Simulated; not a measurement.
The cell is built from the fluorite type as a first guess.

SnI2: DFT, PBE, PAW with the program's default frozen-core files, scalar-relativistic.

The relaxation starts from this cell:

```
CELL_PARAMETERS angstrom
0.00000 3.27928 3.27928
3.27928 0.00000 3.27928
3.27928 3.27928 0.00000
ATOMIC_POSITIONS crystal
Sn 0.00000 0.00000 0.00000
I 0.25000 0.25000 0.25000
I 0.75000 0.75000 0.75000
```

Output:

```
Engine: dft
Pseudopotentials: kind: paw
Pseudopotential: Sn, paw, valence charge 14, recommended cutoff 420 eV (normal)
Pseudopotential: I, paw, valence charge 17, recommended cutoff 420 eV (normal)
Functional definition: PBE
  parameter kappa = 0.804
  parameter beta = 0.06672455060314922
  exchange = pbe_x(kappa = kappa, mu = beta*pi^2/3)
  correlation = pbe_c(beta = beta)
Crystal: 3 atoms, lattice volume = 70.529 Å³
Basis set: ecut = 420 eV, 1411 PW (Γ), exchange–correlation on 64×64×64 points (8 copies of the dense FFT grid, shifted against one another)
Bands: 29, of which v1, the nominal top of the filled ones, is band 24 counted from 1 (23 counted from 0)
Symmetry: 48 space group operations
Space group: Fm-3m (ITA 225), of the structure as read, at distance tolerance 4.1e-5 Å
k-points: 56 of 1331
Non-local potential: Sn, projectors of the file, l = 0: 2, l = 1: 2, l = 2: 2, l = 3: 2
Non-local potential: I, projectors of the file, l = 0: 2, l = 1: 2, l = 2: 2, l = 3: 2
PAW form: soft (Blöchl's): semilocal exchange-correlation on the pseudo side does not see the compensation charge
PAW one-centre angular grid: Sn, 590 points (default); XC on 64 Gauss nodes
PAW one-centre angular grid: I, 590 points (default); XC on 64 Gauss nodes
Initial density: superposition of atomic densities (neutral atoms: chi_scale 0, normalization atom), corrected by the library's trained network
Initial wavefunctions: pseudopotential atomic-orbital guess
Functional: x = pbe(κ = 0.804, μ = 0.2195149727645171), c = pbe(β = 0.06672455060314922)
SCF iter   1: F=—  HF=-21046.650378 eV  |F-HF|=—  |Δ(HF+E_count)|=         —  Δρ=2.16e-3  dr2=2.19e-3  ethr=1.77e-3  ⟨swp⟩=8.9  Hψ=8389  notcnv=0
preconditioner: auto → none  [insulator: Δε(μ)=0.072 eV  Ē_g=16.259 eV  σ=0.030 eV  W_gap=0.51  n_scr=14 (ndim 8)  ℏωp=23.4 eV  f_vac=0.040  D(μ)=0.49/eV (n_scr^D=0)  ε∞_Penn≈3.1]
SCF iter   2: F=—  HF=-21046.650273 eV  |F-HF|=—  |Δ(HF+E_count)|=   1.05e-4  Δρ=1.04e-3  dr2=4.25e-4  ethr=4.56e-6  ⟨swp⟩=2.1  Hψ=3574  notcnv=0  defer=38
SCF iter   3: F=—  HF=-21046.651027 eV  |F-HF|=—  |Δ(HF+E_count)|=   7.54e-4  Δρ=4.01e-4  dr2=6.90e-5  ethr=8.85e-7  ⟨swp⟩=2.0  Hψ=2582  notcnv=0  defer=39
SCF iter   4: F=—  HF=-21046.651214 eV  |F-HF|=—  |Δ(HF+E_count)|=   1.87e-4  Δρ=7.35e-5  dr2=3.71e-6  ethr=1.44e-7  ⟨swp⟩=2.2  Hψ=2233  notcnv=0  defer=39
SCF iter   5: F=—  HF=-21046.651216 eV  |F-HF|=—  |Δ(HF+E_count)|=   1.49e-6  Δρ=2.59e-5  dr2=9.11e-7  ethr=7.73e-9  ⟨swp⟩=2.2  Hψ=2949  notcnv=0  defer=39
SCF iter   6: F=-21046.651215 eV  HF=-21046.651215 eV  |F-HF|=5.14e-8  |Δ(HF+E_count)|=   3.06e-7  Δρ=9.39e-6  dr2=4.67e-8  ethr=2.08e-10  ⟨swp⟩=3.5  Hψ=6386  notcnv=0
SCF 1 converged in 6 iterations: F = -21046.651215 eV  dr2 = 4.67e-8
  greatest PAW one-centre occupation: 0.999 electrons in one spin orbital (limit 2), on the I atom at site 2 (counted from 0), in its partial waves of l = 2
relax step   1: F+E_penalty+E_count = -21046.65121535 eV  Δ(F+E_penalty+E_count) = +0.000e0 eV  max|allowed force component| = 8.481e-18 eV/Å  Δτ_max = 0.0000 Å  P = +45.848 GPa  Ω = 70.529 Å³  (6 SCF iters, dr2 threshold 1.00e-7 eV, accepted)
Crystal: 3 atoms, lattice volume = 81.355 Å³
Basis set: ecut = 420 eV, 1639 PW (Γ), exchange–correlation on 64×64×64 points (8 copies of the dense FFT grid, shifted against one another)
Initial density: handed on by an earlier stage of this run
Initial wavefunctions: those handed on with the density
iter 1 solved again at ethr=1.04e-4 eV; its pass at ethr=3.10e-3 eV (dr2=4.98e-2 eV) is discarded
SCF iter   1: F=—  HF=-21048.997166 eV  |F-HF|=—  |Δ(HF+E_count)|=         —  Δρ=5.20e-3  dr2=4.95e-2  ethr=1.04e-4  ⟨swp⟩=1.7  Hψ=10636  notcnv=0
preconditioner: auto → none  [insulator: Δε(μ)=0.353 eV  Ē_g=15.670 eV  σ=0.030 eV  W_gap=0.99  n_scr=14 (ndim 8)  ℏωp=21.8 eV  f_vac=0.065  D(μ)=0.00/eV (n_scr^D=0)  ε∞_Penn≈2.9]
SCF iter   2: F=—  HF=-21048.981223 eV  |F-HF|=—  |Δ(HF+E_count)|=   1.59e-2  Δρ=1.41e-3  dr2=1.76e-3  ethr=1.03e-4  ⟨swp⟩=3.2  Hψ=2999  notcnv=0
SCF iter   3: F=—  HF=-21048.980910 eV  |F-HF|=—  |Δ(HF+E_count)|=   3.13e-4  Δρ=7.33e-4  dr2=3.14e-4  ethr=3.66e-6  ⟨swp⟩=2.6  Hψ=3163  notcnv=0
SCF iter   4: F=—  HF=-21048.981046 eV  |F-HF|=—  |Δ(HF+E_count)|=   1.36e-4  Δρ=2.84e-4  dr2=5.62e-5  ethr=6.53e-7  ⟨swp⟩=2.0  Hψ=2019  notcnv=0
SCF iter   5: F=—  HF=-21048.981061 eV  |F-HF|=—  |Δ(HF+E_count)|=   1.45e-5  Δρ=5.57e-5  dr2=1.99e-6  ethr=1.17e-7  ⟨swp⟩=2.2  Hψ=2319  notcnv=0
SCF iter   6: F=-21048.981062 eV  HF=-21048.981062 eV  |F-HF|=9.55e-9  |Δ(HF+E_count)|=   1.20e-6  Δρ=7.55e-6  dr2=3.63e-8  ethr=6.25e-10  ⟨swp⟩=5.0  Hψ=5753  notcnv=0
SCF 2 converged in 6 iterations: F = -21048.981062 eV  dr2 = 3.63e-8
relax step   2: F+E_penalty+E_count = -21048.98106184 eV  Δ(F+E_penalty+E_count) = -2.330e0 eV  max|allowed force component| = 7.209e-17 eV/Å  Δτ_max = 0.0000 Å  P = +25.148 GPa  Ω = 81.355 Å³  energy of the carried Pulay correction = -4.153e-3 eV  (6 SCF iters, dr2 threshold 3.00e-7 eV, accepted)
Crystal: 3 atoms, lattice volume = 93.235 Å³
Basis set: ecut = 420 eV, 1837 PW (Γ), exchange–correlation on 64×64×64 points (8 copies of the dense FFT grid, shifted against one another)
iter 1 solved again at ethr=1.31e-4 eV; its pass at ethr=3.10e-3 eV (dr2=6.29e-2 eV) is discarded
SCF iter   1: F=—  HF=-21050.338145 eV  |F-HF|=—  |Δ(HF+E_count)|=         —  Δρ=4.70e-3  dr2=6.13e-2  ethr=1.31e-4  ⟨swp⟩=1.9  Hψ=10776  notcnv=0
preconditioner: auto → none  [insulator: Δε(μ)=1.017 eV  Ē_g=15.277 eV  σ=0.030 eV  W_gap=1.00  n_scr=14 (ndim 8)  ℏωp=20.3 eV  f_vac=0.094  D(μ)=0.00/eV (n_scr^D=0)  ε∞_Penn≈2.8]
SCF iter   2: F=—  HF=-21050.317789 eV  |F-HF|=—  |Δ(HF+E_count)|=   2.04e-2  Δρ=1.53e-3  dr2=3.25e-3  ethr=1.28e-4  ⟨swp⟩=3.1  Hψ=2984  notcnv=0
SCF iter   3: F=—  HF=-21050.317025 eV  |F-HF|=—  |Δ(HF+E_count)|=   7.63e-4  Δρ=5.99e-4  dr2=4.00e-4  ethr=6.77e-6  ⟨swp⟩=2.1  Hψ=3136  notcnv=0  defer=45
SCF iter   4: F=—  HF=-21050.317151 eV  |F-HF|=—  |Δ(HF+E_count)|=   1.26e-4  Δρ=1.88e-4  dr2=3.05e-5  ethr=8.34e-7  ⟨swp⟩=2.0  Hψ=2047  notcnv=0  defer=45
SCF iter   5: F=—  HF=-21050.317177 eV  |F-HF|=—  |Δ(HF+E_count)|=   2.54e-5  Δρ=3.52e-5  dr2=7.05e-7  ethr=6.35e-8  ⟨swp⟩=2.1  Hψ=2904  notcnv=0  defer=45
SCF iter   6: F=-21050.317178 eV  HF=-21050.317178 eV  |F-HF|=2.59e-8  |Δ(HF+E_count)|=   9.87e-7  Δρ=5.90e-6  dr2=1.73e-8  ethr=6.25e-10  ⟨swp⟩=5.0  Hψ=5579  notcnv=0
SCF 3 converged in 6 iterations: F = -21050.317178 eV  dr2 = 1.73e-8
relax step   3: F+E_penalty+E_count = -21050.31717761 eV  Δ(F+E_penalty+E_count) = -1.336e0 eV  max|allowed force component| = 4.510e-17 eV/Å  Δτ_max = 0.0000 Å  P = +12.195 GPa  Ω = 93.235 Å³  energy of the carried Pulay correction = -8.085e-3 eV  (6 SCF iters, dr2 threshold 3.00e-7 eV, accepted)
Crystal: 3 atoms, lattice volume = 106.220 Å³
[...]
preconditioner: auto → Resta (q_TF=auto, 2.365 Å⁻¹)  ε∞=3.7  [insulator: Δε(μ)=1.421 eV  Ē_g=8.950 eV  σ=0.030 eV  W_gap=1.00  n_scr=26 (ndim 8)  ℏωp=14.8 eV  f_vac=0.122  D(μ)=0.00/eV (n_scr^D=0)  ε∞_Penn≈3.7]
SCF iter   2: F=—  HF=-21051.118053 eV  |F-HF|=—  |Δ(HF+E_count)|=   3.31e-2  Δρ=1.22e-3  dr2=1.02e-4  ethr=1.15e-6  ⟨swp⟩=2.8  Hψ=3292  notcnv=0
SCF iter   3: F=—  HF=-21051.131639 eV  |F-HF|=—  |Δ(HF+E_count)|=   1.36e-2  Δρ=2.54e-4  dr2=8.40e-6  ethr=2.12e-7  ⟨swp⟩=2.0  Hψ=3186  notcnv=0
SCF iter   4: F=—  HF=-21051.132301 eV  |F-HF|=—  |Δ(HF+E_count)|=   6.63e-4  Δρ=1.38e-5  dr2=2.58e-7  ethr=1.75e-8  ⟨swp⟩=2.0  Hψ=2128  notcnv=0
SCF iter   5: F=—  HF=-21051.132302 eV  |F-HF|=—  |Δ(HF+E_count)|=   5.41e-7  Δρ=5.52e-6  dr2=7.27e-8  ethr=5.37e-10  ⟨swp⟩=2.0  Hψ=2390  notcnv=0
SCF iter   6: F=—  HF=-21051.132302 eV  |F-HF|=—  |Δ(HF+E_count)|=   2.00e-7  Δρ=2.17e-6  dr2=1.36e-8  ethr=1.52e-10  ⟨swp⟩=2.0  Hψ=2387  notcnv=0
SCF iter   7: F=—  HF=-21051.132302 eV  |F-HF|=—  |Δ(HF+E_count)|=   3.42e-8  Δρ=4.98e-7  dr2=6.53e-10  ethr=2.84e-11  ⟨swp⟩=2.4  Hψ=2372  notcnv=0
SCF iter   8: F=-21051.132302 eV  HF=-21051.132302 eV  |F-HF|=0.00e0  |Δ(HF+E_count)|=   1.58e-9  Δρ=4.90e-8  dr2=2.63e-12  ethr=1.00e-12  ⟨swp⟩=5.6  Hψ=8307  notcnv=0
SCF 7 converged in 8 iterations: F = -21051.132302 eV  dr2 = 2.63e-12
relax step   7: F+E_penalty+E_count = -21051.13230205 eV  Δ(F+E_penalty+E_count) = -1.254e-1 eV  max|allowed force component| = 3.277e-17 eV/Å  Δτ_max = 0.0000 Å  P = +2.146 GPa  Ω = 113.188 Å³  stress off target by 2.15e0 GPa  SCF on the basis re-selected at this cell (its energy is not comparable with the rows above)  (8 SCF iters)
basis re-selected at this cell: Δ(F+E_penalty+E_count) = -1.254e-1 eV, ΔP = +2.097 GPa vs the last step (what re-selecting the basis moved, of the pressure what is left beyond the Pulay correction that the steps carried, after the strain that the cell walked since its last selection, with what the two solves' SCF thresholds leave and, on support functions, any second-order correction that the steps lacked; it is no measure of the basis error at this ecutwfc). The dense FFT grid was sized anew with the basis: this SCF ran on 40×40×40 points, the steps before it on 32×32×32, so part of this shift can come from that change (see relax.cell in the input reference). This SCF's stress stands 2.15e0 GPa from its target on what of the cell is left free (relax.cell.stress_tol is 5.00e-2 GPa) and its largest allowed force component is 3.28e-17 eV/Å (relax.f_tol is 5.00e-3 eV/Å): not within both, so this SCF does not close the relaxation
Crystal: 3 atoms, lattice volume = 117.529 Å³
Basis set: ecut = 420 eV, 2277 PW (Γ), exchange–correlation on 80×80×80 points (8 copies of the dense FFT grid, shifted against one another)
iter 1 solved again at ethr=1.48e-5 eV; its pass at ethr=3.10e-3 eV (dr2=7.08e-3 eV) is discarded
SCF iter   1: F=—  HF=-21051.175026 eV  |F-HF|=—  |Δ(HF+E_count)|=         —  Δρ=1.25e-3  dr2=6.67e-3  ethr=1.48e-5  ⟨swp⟩=2.0  Hψ=9928  notcnv=0
preconditioner: auto → Resta (q_TF=auto, 2.350 Å⁻¹)  ε∞=3.7  [insulator: Δε(μ)=1.519 eV  Ē_g=8.857 eV  σ=0.030 eV  W_gap=1.00  n_scr=26 (ndim 8)  ℏωp=14.5 eV  f_vac=0.127  D(μ)=0.00/eV (n_scr^D=0)  ε∞_Penn≈3.7]
SCF iter   2: F=—  HF=-21051.173113 eV  |F-HF|=—  |Δ(HF+E_count)|=   1.91e-3  Δρ=5.61e-4  dr2=1.30e-3  ethr=1.39e-5  ⟨swp⟩=2.0  Hψ=2068  notcnv=0
SCF iter   3: F=—  HF=-21051.172786 eV  |F-HF|=—  |Δ(HF+E_count)|=   3.27e-4  Δρ=1.65e-4  dr2=8.04e-5  ethr=2.70e-6  ⟨swp⟩=2.0  Hψ=1970  notcnv=0
SCF iter   4: F=—  HF=-21051.172787 eV  |F-HF|=—  |Δ(HF+E_count)|=   9.37e-7  Δρ=5.13e-5  dr2=9.52e-6  ethr=1.68e-7  ⟨swp⟩=2.1  Hψ=2342  notcnv=0
SCF iter   5: F=—  HF=-21051.172791 eV  |F-HF|=—  |Δ(HF+E_count)|=   3.52e-6  Δρ=1.61e-5  dr2=7.58e-7  ethr=1.98e-8  ⟨swp⟩=2.2  Hψ=2278  notcnv=0
SCF iter   6: F=-21051.172792 eV  HF=-21051.172792 eV  |F-HF|=1.46e-7  |Δ(HF+E_count)|=   1.19e-6  Δρ=7.08e-6  dr2=9.22e-8  ethr=6.25e-10  ⟨swp⟩=5.0  Hψ=5572  notcnv=0
SCF 8 converged in 6 iterations: F = -21051.172792 eV  dr2 = 9.22e-8
relax step   8: F+E_penalty+E_count = -21051.17279211 eV  Δ(F+E_penalty+E_count) = -4.049e-2 eV  max|allowed force component| = 4.664e-17 eV/Å  Δτ_max = 0.0000 Å  P = +0.925 GPa  Ω = 117.529 Å³  energy of the carried Pulay correction = -5.507e-4 eV  (6 SCF iters, dr2 threshold 3.00e-7 eV, accepted)
Crystal: 3 atoms, lattice volume = 121.044 Å³
Basis set: ecut = 420 eV, 2421 PW (Γ), exchange–correlation on 80×80×80 points (8 copies of the dense FFT grid, shifted against one another)
iter 1 solved again at ethr=9.28e-6 eV; its pass at ethr=3.10e-3 eV (dr2=4.45e-3 eV) is discarded
SCF iter   1: F=—  HF=-21051.184701 eV  |F-HF|=—  |Δ(HF+E_count)|=         —  Δρ=9.70e-4  dr2=4.20e-3  ethr=9.28e-6  ⟨swp⟩=2.0  Hψ=9856  notcnv=0
preconditioner: auto → Resta (q_TF=auto, 2.339 Å⁻¹)  ε∞=3.7  [insulator: Δε(μ)=1.521 eV  Ē_g=8.756 eV  σ=0.030 eV  W_gap=1.00  n_scr=26 (ndim 8)  ℏωp=14.3 eV  f_vac=0.131  D(μ)=0.00/eV (n_scr^D=0)  ε∞_Penn≈3.7]
SCF iter   2: F=—  HF=-21051.183502 eV  |F-HF|=—  |Δ(HF+E_count)|=   1.20e-3  Δρ=4.27e-4  dr2=7.82e-4  ethr=8.74e-6  ⟨swp⟩=1.9  Hψ=1891  notcnv=0
SCF iter   3: F=—  HF=-21051.183316 eV  |F-HF|=—  |Δ(HF+E_count)|=   1.86e-4  Δρ=1.32e-4  dr2=5.32e-5  ethr=1.63e-6  ⟨swp⟩=2.0  Hψ=1993  notcnv=0
SCF iter   4: F=—  HF=-21051.183315 eV  |F-HF|=—  |Δ(HF+E_count)|=   8.67e-7  Δρ=4.61e-5  dr2=8.07e-6  ethr=1.11e-7  ⟨swp⟩=2.3  Hψ=2367  notcnv=0
SCF iter   5: F=—  HF=-21051.183317 eV  |F-HF|=—  |Δ(HF+E_count)|=   1.49e-6  Δρ=1.39e-5  dr2=5.99e-7  ethr=1.68e-8  ⟨swp⟩=2.8  Hψ=2743  notcnv=0
SCF iter   6: F=-21051.183317 eV  HF=-21051.183317 eV  |F-HF|=1.16e-7  |Δ(HF+E_count)|=   7.12e-7  Δρ=5.67e-6  dr2=6.62e-8  ethr=6.25e-10  ⟨swp⟩=5.0  Hψ=5524  notcnv=0
SCF 9 converged in 6 iterations: F = -21051.183317 eV  dr2 = 6.62e-8
relax step   9: F+E_penalty+E_count = -21051.18331733 eV  Δ(F+E_penalty+E_count) = -1.053e-2 eV  max|allowed force component| = 4.240e-17 eV/Å  Δτ_max = 0.0000 Å  P = +0.100 GPa  Ω = 121.044 Å³  energy of the carried Pulay correction = -1.023e-3 eV  (6 SCF iters, dr2 threshold 3.00e-7 eV, accepted)
Crystal: 3 atoms, lattice volume = 121.485 Å³
iter 1 solved again at ethr=1.45e-7 eV; its pass at ethr=3.10e-3 eV (dr2=6.94e-5 eV) is discarded
SCF iter   1: F=—  HF=-21051.183422 eV  |F-HF|=—  |Δ(HF+E_count)|=         —  Δρ=1.19e-4  dr2=6.37e-5  ethr=1.45e-7  ⟨swp⟩=3.0  Hψ=9209  notcnv=0
preconditioner: auto → Resta (q_TF=auto, 2.337 Å⁻¹)  ε∞=3.7  [insulator: Δε(μ)=1.484 eV  Ē_g=8.728 eV  σ=0.030 eV  W_gap=1.00  n_scr=26 (ndim 8)  ℏωp=14.3 eV  f_vac=0.129  D(μ)=0.00/eV (n_scr^D=0)  ε∞_Penn≈3.7]
SCF iter   2: F=—  HF=-21051.183406 eV  |F-HF|=—  |Δ(HF+E_count)|=   1.59e-5  Δρ=5.09e-5  dr2=1.09e-5  ethr=1.33e-7  ⟨swp⟩=1.9  Hψ=1762  notcnv=0
SCF iter   3: F=—  HF=-21051.183402 eV  |F-HF|=—  |Δ(HF+E_count)|=   3.89e-6  Δρ=1.55e-5  dr2=8.83e-7  ethr=2.26e-8  ⟨swp⟩=2.0  Hψ=1999  notcnv=0
SCF iter   4: F=—  HF=-21051.183402 eV  |F-HF|=—  |Δ(HF+E_count)|=   6.28e-9  Δρ=5.74e-6  dr2=9.76e-8  ethr=1.84e-9  ⟨swp⟩=2.0  Hψ=2225  notcnv=0
SCF iter   5: F=-21051.183402 eV  HF=-21051.183402 eV  |F-HF|=2.14e-8  |Δ(HF+E_count)|=   7.01e-8  Δρ=1.99e-6  dr2=1.05e-8  ethr=5.22e-11  ⟨swp⟩=5.0  Hψ=5547  notcnv=0
SCF 10 converged in 5 iterations: F = -21051.183402 eV  dr2 = 1.05e-8
relax step  10: F+E_penalty+E_count = -21051.18340190 eV  Δ(F+E_penalty+E_count) = -8.457e-5 eV  max|allowed force component| = 4.857e-17 eV/Å  Δτ_max = 0.0000 Å  P = +0.006 GPa  Ω = 121.485 Å³  energy of the carried Pulay correction = -1.084e-3 eV  (5 SCF iters, dr2 threshold 2.51e-8 eV, accepted)
iter 1 solved again at ethr=4.82e-7 eV; its pass at ethr=3.10e-3 eV (dr2=2.31e-4 eV) is discarded
SCF iter   1: F=—  HF=-21051.159047 eV  |F-HF|=—  |Δ(HF+E_count)|=         —  Δρ=8.41e-4  dr2=2.43e-5  ethr=4.82e-7  ⟨swp⟩=3.1  Hψ=12270  notcnv=0
preconditioner: auto → Resta (q_TF=auto, 2.337 Å⁻¹)  ε∞=3.7  [insulator: Δε(μ)=1.476 eV  Ē_g=8.717 eV  σ=0.030 eV  W_gap=1.00  n_scr=26 (ndim 8)  ℏωp=14.3 eV  f_vac=0.129  D(μ)=0.00/eV (n_scr^D=0)  ε∞_Penn≈3.7]
SCF iter   2: F=—  HF=-21051.176205 eV  |F-HF|=—  |Δ(HF+E_count)|=   1.72e-2  Δρ=4.23e-4  dr2=4.73e-6  ethr=5.07e-8  ⟨swp⟩=3.0  Hψ=2724  notcnv=0
SCF iter   3: F=—  HF=-21051.184093 eV  |F-HF|=—  |Δ(HF+E_count)|=   7.89e-3  Δρ=5.54e-5  dr2=3.07e-7  ethr=9.85e-9  ⟨swp⟩=2.9  Hψ=2594  notcnv=0
SCF iter   4: F=—  HF=-21051.184267 eV  |F-HF|=—  |Δ(HF+E_count)|=   1.74e-4  Δρ=6.74e-6  dr2=5.31e-8  ethr=6.39e-10  ⟨swp⟩=2.4  Hψ=2147  notcnv=0
SCF iter   5: F=—  HF=-21051.184269 eV  |F-HF|=—  |Δ(HF+E_count)|=   1.59e-6  Δρ=1.79e-6  dr2=9.08e-9  ethr=1.11e-10  ⟨swp⟩=2.3  Hψ=2127  notcnv=0
SCF iter   6: F=—  HF=-21051.184269 eV  |F-HF|=—  |Δ(HF+E_count)|=   3.61e-8  Δρ=1.02e-6  dr2=3.70e-9  ethr=1.89e-11  ⟨swp⟩=2.0  Hψ=2002  notcnv=0
SCF iter   7: F=—  HF=-21051.184269 eV  |F-HF|=—  |Δ(HF+E_count)|=   1.20e-8  Δρ=2.58e-7  dr2=1.80e-10  ethr=7.71e-12  ⟨swp⟩=2.1  Hψ=2122  notcnv=0
SCF iter   8: F=-21051.184269 eV  HF=-21051.184269 eV  |F-HF|=7.64e-11  |Δ(HF+E_count)|=  3.53e-10  Δρ=8.60e-8  dr2=1.70e-11  ethr=1.00e-12  ⟨swp⟩=6.9  Hψ=7391  notcnv=0
SCF 11 converged in 8 iterations: F = -21051.184269 eV  dr2 = 1.70e-11
relax step  11: F+E_penalty+E_count = -21051.18426910 eV  Δ(F+E_penalty+E_count) = -8.672e-4 eV  max|allowed force component| = 4.472e-17 eV/Å  Δτ_max = 0.0000 Å  P = -0.003 GPa  Ω = 121.485 Å³  stress off target by 3.11e-3 GPa  SCF on the basis re-selected at this cell (its energy is not comparable with the rows above)  (8 SCF iters)
basis re-selected at this cell: Δ(F+E_penalty+E_count) = -8.672e-4 eV, ΔP = -0.009 GPa vs the last step (what re-selecting the basis moved, of the pressure what is left beyond the Pulay correction that the steps carried, after the strain that the cell walked since its last selection, with what the two solves' SCF thresholds leave and, on support functions, any second-order correction that the steps lacked; it is no measure of the basis error at this ecutwfc). This SCF's stress stands 3.11e-3 GPa from its target on what of the cell is left free (relax.cell.stress_tol is 5.00e-2 GPa) and its largest allowed force component is 4.47e-17 eV/Å (relax.f_tol is 5.00e-3 eV/Å): within both
SCF converged after 8 iterations
Free energy (F): -21051.184269 eV
Harris-Foulkes:  -21051.184269 eV  (|F-HF|=7.64e-11)
Internal energy: -21051.184269 eV  (E = F + TS)
E sigma→0 (E₀):  -21051.184269 eV
Fermi energy:    6.168134 eV
--- Per-component energies (eV) ---
  E_band       = -913.677644
  E_kinetic    = 560.265288
  E_local      = -5209.941264  (includes V_loc(G=0)·N_el)
  E_nonlocal   = -215.431673
  E_hartree    = 2741.333869
  E_xc         = -638.609966
  E_vxc        = -352.412370  (∫ρ·V_xc dr)
  E_paw        = -13762.993255  (= ΣΔE_a)
  E_vpaw       = -1178.825153  (= ΣTr[D̂ρ^β])
  E_aug_tail   = -0.000021  (compensation charges beyond the density's cutoff)
  E_ewald      = -4525.807247
  E_smearing   = -0.000000  (= −TS)
  E_closure    = 0.000000  (closes the sum)
  Σ components = -21051.184269   (vs F -21051.184269, Δ=0.00e0)
--- Forces (eV/Å), atoms counted from 1 ---
  atom   1  Sn     0.00000000     0.00000000    -0.00000000
  atom   2  I     -0.00000000    -0.00000000    -0.00000000
  atom   3  I      0.00000000     0.00000000     0.00000000
  max |Σ_I F_I| component: 9.25e-18 eV/Å
--- Stress (GPa, compression-positive) ---
       -0.003108      -0.000000       0.000000
       -0.000000      -0.003108      -0.000000
       -0.000000      -0.000000      -0.003108
  P = ⅓ Tr σ = -0.0031 GPa (-0.031 kbar)
--- Relaxed structure (9 steps of the walk, 9 accepted, 2 SCFs on fresh bases) ---
  F+E_penalty+E_count = -21051.18426910 eV   max|allowed force component| = 4.472e-17 eV/Å   (the final SCF, on the basis selected at the relaxed cell)
  cell:  # Å, volume = 121.4852 Å³
    - [1.824630850373827e-33, 3.9309523905600665, 3.9309523905600665]
    - [3.9309523905600665, 9.42643806515064e-34, 3.9309523905600665]
    - [3.9309523905600665, 3.9309523905600665, -7.976446649151988e-35]
  atoms:
    - { symbol: Sn, position: [3.3931103111514834e-35, 1.0785687297631492e-35, -3.5868384611355286e-35] }
    - { symbol: I, position: [0.25, 0.25, 0.25] }
    - { symbol: I, position: [0.7500000000000001, 0.7500000000000001, 0.7500000000000001] }
```

The run behind this (3 atoms in its input) needed 75 s on one thread (processor not recorded). The program was a development build.
